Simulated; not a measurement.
Cu Kα1 powder pattern (kinematic, no thermal factors).
2θ (°) (relative intensity): 14.88 (100), 22.39 (10), 30.01 (7), 33.63 (16), 34.49 (64), 36.96 (18), 37.76 (6), 40.78 (35), 45.69 (14), 45.70 (2), 51.45 (14), 53.88 (4), 57.93 (16), 60.14 (12), 62.33 (15), 65.01 (3), 65.03 (5), 68.67 (5), 70.70 (2), 71.21 (8), 71.25 (2), 72.73 (3), 72.76 (9), 73.24 (6), 75.22 (6), 78.67 (3), 78.68 (2), 81.14 (2), 83.05 (4), 84.99 (6), 88.35 (5)

The pattern is computed from a structure relaxed with DFT PBE, scalar-relativistic, plane waves, PAW. No spin polarisation. Its elements are O, W.

**Question.** Give the structure.

**Answer.** WO2.
Space group P-3m1 (No. 164). a = 3.075 Å, b = 3.075 Å, c = 11.901 Å, α = 90.00°, β = 90.00°, γ = 120.00°
```json
{"atom": "W", "site": "2d", "symmetry": "3m.", "x": "0.3333", "y": "0.6667", "z": "0.7768"}
{"atom": "O", "site": "2d", "symmetry": "3m.", "x": "0.3333", "y": "0.6667", "z": "0.1354"}
{"atom": "O", "site": "2d", "symmetry": "3m.", "x": "0.3333", "y": "0.6667", "z": "0.6343"}
```

A pattern alone doesn't exclude other cells with like lines; this is the one computed.

It was reached by relaxing an invented guess, and it needn't be the stable form of this composition. No dispersion correction is applied, so the spacing between layers, chains or molecules is poorly fixed.

Wall time of the runs with 6 atoms in the input, where recorded: PBE single point, 71 s; PBE cell relaxation, 2.3 min. They ran on one thread of Intel Xeon 6975P-C (Granite Rapids). Launch command: `dft run input.yaml --threads 1 --pin off --max-ram 2560MiB --backend cpu --events-out ev --progress --plain --runs-dir out`. Each time covers all that its run computed. The hosts were shared, and the program was a development build.
